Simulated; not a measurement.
# Simulated XPS, UPS and emission spectra of CuI, part 2 of 3

Aim: the valence spectrum of CuI from He I to hard X-rays, and which orbitals make each feature.

DFT, PBEsol, plane-wave PAW, default files, scalar-relativistic (the session's first sound run).

So far. Step 2 (Self-consistent run, DOS and bands): At this level the gap is 1.06 eV on the path.

### 5. With LDA

This step: DFT, LDA, plane-wave PAW, default files, scalar-relativistic.

The run is repeated with LDA on the same cell, to see how much the levels hang on the functional.

input.yaml

```yaml
crystal:
  lattice:
    - [4.2537394295, 0.0, 0.0]
    - [0.0, 8.51185989, 0.0]
    - [-4.2492013865, 0.0, 6.0158311103]
  atoms:
    - { symbol: I, position: [0.98761681, 0.87473816, 0.51927583] }
    - { symbol: I, position: [0.98761681, 0.12526184, 0.01927583] }
    - { symbol: I, position: [0.97567191, 0.37517429, 0.51707121] }
    - { symbol: I, position: [0.97567191, 0.62482571, 0.01707121] }
    - { symbol: Cu, position: [0.73916597, 0.87608225, 0.76957505] }
    - { symbol: Cu, position: [0.73916597, 0.12391775, 0.26957505] }
    - { symbol: Cu, position: [0.7246473, 0.37359918, 0.76697891] }
    - { symbol: Cu, position: [0.7246473, 0.62640082, 0.26697891] }
kpoints:
  mp_grid: { grid: [8, 4, 4] }
  band_path:
    path:
      - [0.0, 0.0, 0.0]
      - [0.0, 0.5, 0.0]
      - [0.0, 0.5, 0.5]
      - [0.0, 0.0, 0.5]
      - [0.0, 0.0, 0.0]
      - [-0.5, 0.0, 0.5]
      - [-0.5, 0.5, 0.5]
      - [0.0, 0.5, 0.0]
      - [-0.5, 0.5, 0.0]
      - [-0.5, 0.0, 0.0]
    npoints: 10
scf:
  occupations: { method: fermi_dirac, width: 0.02 }
  n_extra_bands: 20
hamiltonian:
  xc: lda
  pseudopotentials: { kind: paw }
output:
  forces: true
  stress: true
  dos:
    projected: true
    de: 0.05
    e_range: [-30, 12]
    nscf_kmesh: { grid: [12, 6, 8] }
  fatbands: true
```

The run is started by

```bash
dft run input.yaml --threads 4 --pin off --max-ram 8192MiB --backend cpu --events-out ev --progress --plain --runs-dir out
```

Run time: 2.8 min. Hardware: 4 threads of Intel Xeon Platinum 8259CL at 2.50GHz (Skylake/Cascade Lake), shared host; peak memory 2.2 GiB; 11 min of CPU time.

Numbers from this step:

* free energy: -55646.9945 eV
* Fermi energy: 8.621 eV
* pressure: -3.631 GPa
* gap on the k-mesh: 0.9962 eV
* share of occupied states in no projected shell: 0.0102 of the occupied states in the window
* gap on the path: 0.9962 eV
* least direct gap on the path: 0.9962 eV

Electronic bands along the path, in eV, zero at the valence-band maximum; v1 is the highest filled band, c1 the lowest empty one:

```csv
point,v4,v3,v2,v1,c1,c2,c3,c4
Γ,-0.73,0.00,0.00,0.00,1.00,2.57,2.83,3.41
halfway,-0.50,-0.42,-0.18,-0.04,1.60,2.75,3.07,3.29
Z,-0.66,-0.65,-0.18,-0.18,2.42,2.42,2.99,3.00
halfway,-0.41,-0.40,-0.40,-0.39,2.17,2.18,3.10,3.10
D,-0.82,-0.82,-0.80,-0.80,2.75,2.75,2.76,2.76
halfway,-0.79,-0.79,-0.77,-0.77,2.27,2.27,3.12,3.12
B,-0.76,-0.76,-0.76,-0.76,2.05,2.05,3.17,3.17
halfway,-0.74,-0.62,-0.33,-0.33,2.09,2.68,2.71,2.72
Γ,-0.73,0.00,0.00,0.00,1.00,2.57,2.83,3.41
halfway,-1.27,-1.06,-0.66,-0.18,2.42,2.99,3.44,3.45
A,-1.50,-1.50,-0.73,-0.73,2.57,2.57,2.82,2.82
halfway,-1.51,-1.51,-0.94,-0.94,2.78,2.78,3.06,3.06
E,-1.28,-1.28,-1.26,-1.26,3.42,3.42,3.46,3.46
halfway,-0.96,-0.95,-0.95,-0.94,3.16,3.19,3.26,3.28
Z,-0.66,-0.65,-0.18,-0.18,2.42,2.42,2.99,3.00
halfway,-1.18,-1.18,-0.70,-0.69,3.34,3.37,3.83,3.86
C2,-1.09,-1.09,-1.08,-1.07,3.44,3.45,3.46,3.47
halfway,-1.03,-1.02,-0.86,-0.85,2.55,2.56,4.13,4.14
Y2,-0.76,-0.76,-0.76,-0.76,2.05,2.05,4.54,4.54
```

Of the projections kept (I s, I p, Cu s, Cu d, not projected), the largest for each band there; the rest of the weight can lie on other orbitals:

```
point         v4         v3         v2         v1                  c1                  c2                  c3                  c4
    Γ  Cu d 0.60   I p 0.50   I p 0.50   I p 0.50           Cu s 0.75  not projected 0.97           Cu s 0.43           Cu s 0.48
    Z  Cu d 0.57  Cu d 0.57  Cu d 0.52  Cu d 0.52           Cu s 0.62           Cu s 0.62  not projected 0.65  not projected 0.64
    D  Cu d 0.62  Cu d 0.62  Cu d 0.62  Cu d 0.62           Cu s 0.51           Cu s 0.51           Cu s 0.50           Cu s 0.50
    B  Cu d 0.58  Cu d 0.58  Cu d 0.58  Cu d 0.58           Cu s 0.59           Cu s 0.59  not projected 0.54  not projected 0.54
    Γ  Cu d 0.60   I p 0.50   I p 0.50   I p 0.50           Cu s 0.75  not projected 0.97           Cu s 0.43           Cu s 0.48
    A  Cu d 0.83  Cu d 0.83  Cu d 0.60  Cu d 0.60  not projected 0.97  not projected 0.97           Cu s 0.43           Cu s 0.43
```

The DOS has structure finer than the step of the table below, so its rows give means over 1 eV, whole bins alone (the curve runs from -15.7 to 7.94 eV). Peaks (eV: height): total -13.5: 23.9, -5.4: 18.4, -3.8: 67.2, -2.1: 80.6; Cu 3d -3.8: 23.4, -2.1: 79.1; I 5p -5.4: 13.1, -3.8: 43.1; Cu 4s -13.6: 1.14, -5.4: 4.23, 3.1: 3.19; Cu 4p* 3.1: 4.40, 4.8: 6.83, 5.6: 9.22, 7.1: 5.34.

* holds the states left over by the projection beside any projected weight of its own. DOS against E, zero at the valence-band maximum; means over each step; values in states/eV/cell:

| E (eV) | total | Cu 3d | I 5p | Cu 4s | Cu 4p* | I 5s |
| --- | --- | --- | --- | --- | --- | --- |
| -15 | 0 | 0 | 0 | 0 | 0 | 0 |
| -14 | 5.27 | 0.0685 | 0.0144 | 0.483 | 0.00137 | 4.70 |
| -13 | 2.73 | 0.0527 | 0.00311 | 0.0629 | 9.1e-4 | 2.60 |
| -12 | 0 | 0 | 0 | 0 | 0 | 0 |
| -11 | 0 | 0 | 0 | 0 | 0 | 0 |
| -10 | 0 | 0 | 0 | 0 | 0 | 0 |
| -9 | 0 | 0 | 0 | 0 | 0 | 0 |
| -8 | 0 | 0 | 0 | 0 | 0 | 0 |
| -7 | 0 | 0 | 0 | 0 | 0 | 0 |
| -6 | 1.25 | 0.0418 | 0.920 | 0.275 | 0.00885 | 0.00846 |
| -5 | 7.12 | 0.558 | 5.07 | 1.33 | 0.0602 | 0.0932 |
| -4 | 15.6 | 4.60 | 10.7 | 0.156 | 0.169 | 0.0151 |
| -3 | 0 | 0 | 0 | 0 | 0 | 0 |
| -2 | 25.6 | 24.5 | 0.622 | 0.156 | 0.242 | 0.105 |
| -1 | 13.1 | 9.13 | 3.46 | 0.124 | 0.254 | 0.0868 |
| 0 | 1.33 | 0.710 | 0.584 | 0.00908 | 0.0201 | 0.00406 |
| 1 | 0.0220 | 4.6e-4 | 0.00240 | 0.0146 | 3.4e-4 | 0.00418 |
| 2 | 0.913 | 0.0122 | 0.157 | 0.530 | 0.124 | 0.0900 |
| 3 | 6.19 | 0.0983 | 0.997 | 2.33 | 2.57 | 0.194 |
| 4 | 4.09 | 0.0429 | 0.526 | 1.05 | 2.43 | 0.0389 |
| 5 | 6.13 | 0.0372 | 0.312 | 0.487 | 5.28 | 0.0137 |
| 6 | 7.05 | 0.0366 | 0.175 | 0.217 | 6.61 | 0.0114 |
| 7 | 4.97 | 0.0212 | 0.113 | 0.205 | 4.62 | 0.00701 |

Maxima picked by a test of local sharpness, so broad peaks and shoulders can be missing; peaks within 0.45 eV of a curve's cut are left out. Valence peaks, by row:

```csv
photon energy (eV),binding energy (eV),height (% of the maximum within 13 eV),main shell,its share (%)
21.2,5.338,45.95,I 5p,96.23
21.2,3.838,100,I 5p,84.78
21.2,1.938,86.93,Cu 3d,92.78
40.8,5.338,6.338,I 5p,66.16
40.8,3.788,26.92,Cu 3d,70.42
40.8,1.938,100,Cu 3d,99.36
1487,13.54,36.52,I 5s,96.64
1487,5.338,23.74,I 5p,81.25
1487,3.838,55.38,I 5p,66.77
1487,1.938,100,Cu 3d,96.55
9252,13.54,176.1,I 5s,98.72
9252,5.338,59.84,I 5p,84.65
9252,3.838,100,I 5p,97.12
9252,1.138,33.52,I 5p,80.4
```

Spectra as before, but with a recipe of its own (widths, and in some runs the light), which changes peak heights and what is resolved: Gaussian 0.45 eV, Lorentzian 0.2 eV plus 0 times the binding energy, unpolarised light, analyser at 60°, Fermi edge at 77 K; some photon energies differ too.

The two runs compared:

```csv
quantity,this run,base run,difference
gap on the path (eV),0.9962,1.065,-0.0688
least direct gap on the path (eV),0.9962,1.065,-0.0688
gap on the k-mesh (eV),0.99620,1.0650,-0.0688
```

One result that differs is the gap on the path, 0.996 eV against 1.06 eV.

At this level the gap is 1.00 eV on the path.

### 6. With r²SCAN

This step: DFT, r2SCAN, plane-wave PAW, default files, scalar-relativistic.

The run is repeated with r²SCAN on the same cell, to see how much the levels hang on the functional.

input.yaml: that of step 5 with these lines changed.

```diff
@@ -33,3 +33,3 @@
 hamiltonian:
-  xc: lda
+  xc: r2scan
   pseudopotentials: { kind: paw }
```

It took 4.7 min on 4 threads; peak memory 3 GiB.

This step gave:

```
free energy                                    : -56638.5814 eV
Fermi energy                                   : 9.156 eV
pressure                                       : 0.1320 GPa
gap on the k-mesh                              : 1.676 eV
share of occupied states in no projected shell : 0.0093 of the occupied states in the window
gap on the path                                : 1.676 eV
least direct gap on the path                   : 1.676 eV
```

The electronic bands at the labelled points (eV, zero at the valence-band maximum; v1 is the highest filled band, c1 the lowest empty one):

```
  point     v4     v3     v2     v1    c1    c2    c3    c4
      Γ  -0.72   0.00   0.00   0.00  1.68  2.90  3.17  3.90
halfway  -0.42  -0.41  -0.18  -0.04  2.20  3.09  3.62  3.66
      Z  -0.64  -0.63  -0.18  -0.17  3.00  3.00  3.36  3.36
halfway  -0.40  -0.40  -0.39  -0.39  2.73  2.74  3.49  3.50
      D  -0.78  -0.78  -0.76  -0.76  3.24  3.24  3.26  3.26
halfway  -0.77  -0.77  -0.75  -0.75  2.78  2.78  3.58  3.58
      B  -0.75  -0.75  -0.75  -0.75  2.57  2.57  3.55  3.55
halfway  -0.73  -0.52  -0.32  -0.32  2.66  3.02  3.22  3.22
      Γ  -0.72   0.00   0.00   0.00  1.68  2.90  3.17  3.90
halfway  -1.22  -0.96  -0.63  -0.18  3.00  3.35  3.79  3.79
      A  -1.44  -1.44  -0.72  -0.72  2.90  2.90  3.17  3.17
halfway  -1.45  -1.45  -0.91  -0.91  3.11  3.11  3.42  3.42
      E  -1.23  -1.23  -1.21  -1.21  3.77  3.77  3.80  3.80
halfway  -0.94  -0.93  -0.92  -0.92  3.54  3.56  3.75  3.77
      Z  -0.64  -0.63  -0.18  -0.17  3.00  3.00  3.36  3.36
halfway  -1.14  -1.13  -0.67  -0.66  3.85  3.88  4.25  4.27
     C2  -1.06  -1.06  -1.05  -1.04  3.91  3.92  3.94  3.95
halfway  -0.99  -0.99  -0.84  -0.84  3.05  3.05  4.54  4.55
     Y2  -0.75  -0.75  -0.75  -0.75  2.56  2.57  4.87  4.87
```

Of the projections kept (I s, I p, Cu s, Cu d, not projected), the largest for each band there; the rest of the weight can lie on other orbitals:

```
point         v4         v3         v2         v1                  c1                  c2                  c3                  c4
    Γ  Cu d 0.64  Cu d 0.53  Cu d 0.53  Cu d 0.53           Cu s 0.74  not projected 0.97           Cu s 0.44           Cu s 0.47
    Z  Cu d 0.61  Cu d 0.61  Cu d 0.55  Cu d 0.55           Cu s 0.64           Cu s 0.64  not projected 0.66  not projected 0.66
    D  Cu d 0.66  Cu d 0.66  Cu d 0.66  Cu d 0.66           Cu s 0.50           Cu s 0.50           Cu s 0.50           Cu s 0.50
    B  Cu d 0.62  Cu d 0.62  Cu d 0.62  Cu d 0.62           Cu s 0.59           Cu s 0.59  not projected 0.77  not projected 0.77
    Γ  Cu d 0.64  Cu d 0.53  Cu d 0.53  Cu d 0.53           Cu s 0.74  not projected 0.97           Cu s 0.44           Cu s 0.47
    A  Cu d 0.85  Cu d 0.85  Cu d 0.64  Cu d 0.64  not projected 0.97  not projected 0.97           Cu s 0.44           Cu s 0.44
```

Simulated valence spectra by photon energy, shown to 13 eV, since a deeper line would dwarf them at some energies; the 100 % can be that line's tail at the edge; this run's widths, added to any smearing of the DOS itself: Gaussian 0.3 eV, Lorentzian 0.05 eV. The intensity by binding energy, zero at the valence-band maximum; values in % of the maximum within 13 eV:

```
binding energy (eV)  21.2 eV  150 eV  1486.7 eV  2984.3 eV  9251.7 eV
               -1.0    0.104   0.105      0.145      0.128     0.0959
               -0.5    0.191   0.180      0.255      0.229      0.173
                0.0     2.15    1.21       2.16       2.35       2.02
                0.5     13.1    8.22       13.9       14.6       12.3
                1.0     24.6    22.8       32.5       29.3       22.2
                1.5     20.3    38.1       43.5       29.3       16.1
                2.0     25.5    86.3       85.9       43.2       9.00
                2.5    0.804    1.73       1.89       1.16      0.511
                3.0    0.655   0.484      0.759      0.748      0.605
                3.5     3.26   0.822       2.42       3.32       3.23
                4.0     96.2    17.1       65.2       96.2       96.2
                4.5     33.1    3.60       20.9       33.3       34.7
                5.0     13.4    1.29       8.68       14.2       15.4
                5.5     43.3    1.91       27.3       47.6       53.1
                6.0     6.32   0.265       3.93       6.85       7.59
                6.5    0.391  0.0516      0.272      0.430      0.466
                7.0    0.185  0.0356      0.139      0.209      0.225
                7.5    0.114  0.0274     0.0925      0.135      0.147
                8.0   0.0796  0.0221     0.0692     0.0992      0.111
                8.5   0.0593  0.0185     0.0557     0.0798     0.0932
                9.0   0.0461  0.0158     0.0476     0.0689     0.0850
                9.5   0.0371  0.0138     0.0428     0.0635     0.0835
               10.0   0.0306  0.0123     0.0407     0.0625     0.0882
               10.5   0.0257  0.0112     0.0411     0.0661      0.100
               11.0   0.0219  0.0106     0.0448     0.0757      0.123
               11.5        -  0.0104     0.0535     0.0953      0.164
               12.0        -  0.0111     0.0723      0.135      0.244
               12.5        -  0.0136      0.117      0.227      0.424
```

Spectra as before, but with a recipe of its own (widths, and in some runs the light), which changes peak heights and what is resolved: Gaussian 0.3 eV, Lorentzian 0.05 eV plus 0 times the binding energy, linear light, analyser at 0°, Fermi edge at 77 K; some photon energies differ too.

Side by side:

```csv
quantity,this run,base run,difference
gap on the path (eV),1.6762,1.065,0.611
least direct gap on the path (eV),1.6762,1.065,0.611
gap on the k-mesh (eV),1.6762,1.0650,0.611
```

The two runs differ clearly in the gap on the k-mesh: 1.68 eV against 1.06 eV.

At this level the gap is 1.68 eV on the path.

### 7. Another Hubbard U: Cu 2.4 eV

This step: DFT, PBEsol+U, plane-wave PAW, default files, scalar-relativistic.

U isn't known exactly, so another value shows how far the peaks follow it.

input.yaml: that of step 6 with these lines changed.

```diff
@@ -33,4 +33,5 @@
 hamiltonian:
-  xc: r2scan
+  xc: pbesol
   pseudopotentials: { kind: paw }
+  hubbard: [{ species: Cu, l: d, u_eff: 2.4 }]
 output:
```

Elapsed: 3.6 min, on 4 threads; peak memory 3.5 GiB.

Numbers from this step:

```yaml
free_energy: -56084.7289 eV
fermi_energy: 8.679 eV
pressure: -1.281 GPa
gap_on_the_k_mesh: 1.519 eV
share_of_occupied_states_in_no_projected_shell: 0.0095 of the occupied states in the window
gap_on_the_path: 1.518 eV
least_direct_gap_on_the_path: 1.518 eV
```

Electronic bands along the path, in eV, zero at the valence-band maximum; v1 is the highest filled band, c1 the lowest empty one:

| point | v4 | v3 | v2 | v1 | c1 | c2 | c3 | c4 |
| --- | --- | --- | --- | --- | --- | --- | --- | --- |
| Γ | -0.82 | 0.00 | 0.00 | 0.00 | 1.52 | 2.98 | 3.26 | 3.88 |
| halfway | -0.53 | -0.46 | -0.20 | -0.05 | 2.09 | 3.18 | 3.56 | 3.74 |
| Z | -0.73 | -0.72 | -0.20 | -0.19 | 2.91 | 2.91 | 3.43 | 3.43 |
| halfway | -0.45 | -0.44 | -0.43 | -0.43 | 2.66 | 2.67 | 3.54 | 3.54 |
| D | -0.92 | -0.92 | -0.91 | -0.91 | 3.21 | 3.21 | 3.23 | 3.23 |
| halfway | -0.87 | -0.87 | -0.86 | -0.86 | 2.74 | 2.74 | 3.58 | 3.58 |
| B | -0.83 | -0.83 | -0.83 | -0.83 | 2.52 | 2.52 | 3.62 | 3.62 |
| halfway | -0.83 | -0.69 | -0.36 | -0.36 | 2.57 | 3.11 | 3.19 | 3.19 |
| Γ | -0.82 | 0.00 | 0.00 | 0.00 | 1.52 | 2.98 | 3.26 | 3.88 |
| halfway | -1.51 | -1.25 | -0.72 | -0.20 | 2.91 | 3.42 | 3.87 | 3.87 |
| A | -1.81 | -1.81 | -0.82 | -0.82 | 2.98 | 2.98 | 3.26 | 3.26 |
| halfway | -1.80 | -1.80 | -1.08 | -1.08 | 3.20 | 3.20 | 3.50 | 3.50 |
| E | -1.52 | -1.52 | -1.50 | -1.50 | 3.85 | 3.85 | 3.88 | 3.88 |
| halfway | -1.08 | -1.07 | -1.07 | -1.06 | 3.61 | 3.63 | 3.71 | 3.73 |
| Z | -0.73 | -0.72 | -0.20 | -0.19 | 2.91 | 2.91 | 3.43 | 3.43 |
| halfway | -1.39 | -1.36 | -0.78 | -0.77 | 3.82 | 3.85 | 4.28 | 4.31 |
| C2 | -1.26 | -1.26 | -1.24 | -1.24 | 3.90 | 3.92 | 3.92 | 3.93 |
| halfway | -1.17 | -1.16 | -0.95 | -0.94 | 3.02 | 3.02 | 4.59 | 4.60 |
| Y2 | -0.84 | -0.84 | -0.83 | -0.83 | 2.52 | 2.52 | 5.00 | 5.00 |

Of the projections kept (I s, I p, Cu s, Cu d, not projected), the largest for each band there; the rest of the weight can lie on other orbitals:

```
point         v4         v3        v2        v1                  c1                  c2                  c3                  c4
    Γ   I p 0.53   I p 0.62  I p 0.62  I p 0.62           Cu s 0.74  not projected 0.98           Cu s 0.44           Cu s 0.48
    Z   I p 0.53   I p 0.53  I p 0.60  I p 0.60           Cu s 0.63           Cu s 0.62  not projected 0.66  not projected 0.65
    D   I p 0.48   I p 0.48  I p 0.47  I p 0.47           Cu s 0.51           Cu s 0.51           Cu s 0.51           Cu s 0.51
    B   I p 0.55   I p 0.55  I p 0.55  I p 0.55           Cu s 0.59           Cu s 0.59  not projected 0.69  not projected 0.69
    Γ   I p 0.53   I p 0.62  I p 0.62  I p 0.62           Cu s 0.74  not projected 0.98           Cu s 0.44           Cu s 0.48
    A  Cu d 0.68  Cu d 0.68  I p 0.53  I p 0.53  not projected 0.98  not projected 0.98           Cu s 0.44           Cu s 0.44
```

Maxima picked by a test of local sharpness, so broad peaks and shoulders can be missing; peaks within 0.45 eV of a curve's cut are left out. Valence peaks, by row:

```csv
photon energy (eV),binding energy (eV),height (% of the maximum within 13 eV),main shell,its share (%)
21.2,4.927,52.61,I 5p,92.85
21.2,3.877,100,I 5p,80.56
21.2,2.477,75.46,Cu 3d,85.55
21.2,1.427,60.14,I 5p,67.26
60,3.827,32.45,Cu 3d,93.44
60,2.477,100,Cu 3d,99.65
1487,13.18,20.47,I 5s,95.78
1487,3.827,63.57,I 5p,53.97
1487,2.477,100,Cu 3d,94.32
2984,13.18,53.03,I 5s,97.31
2984,4.927,57.78,I 5p,83.56
2984,3.877,100,I 5p,79.63
2984,2.477,76.43,Cu 3d,82.62
2984,1.477,61.46,I 5p,63.67
5415,13.18,75.88,I 5s,97.96
5415,4.927,63.98,I 5p,85.81
5415,3.877,100,I 5p,90.55
5415,1.277,56.82,I 5p,83.41
```

Spectra as before, but with a recipe of its own (widths, and in some runs the light), which changes peak heights and what is resolved: Gaussian 0.45 eV, Lorentzian 0.1 eV plus 0.08 times the binding energy, unpolarised light, analyser at 90°, Fermi edge at 300 K; some photon energies differ too.

The two runs compared:

| quantity | this run | base run | difference |
| --- | --- | --- | --- |
| gap on the path (eV) | 1.5185 | 1.065 | 0.454 |
| least direct gap on the path (eV) | 1.5185 | 1.065 | 0.454 |
| gap on the k-mesh (eV) | 1.5185 | 1.0650 | 0.454 |

The two runs differ clearly in the gap on the k-mesh: 1.52 eV against 1.06 eV.

[end of part 2 of 3]

[Logs are printed without paths, hosts, clocks, repeated set-up lines and the standing remarks that a program may print on its own settings, such as how far it seeks lower states.]

[Hosts, paths, dates, database ids (printed as entryN), source tags and the programs' standing remarks are cut or masked in the printed files.]

[Maps of the electrostatic potential energy from the program leave out the sawtooth potential of an applied field or a dipole correction, so their vacuum need not be flat; work functions include it.]

[Peak lists hold at most the 14 tallest peaks of each spectrum; further lines can be left out.]
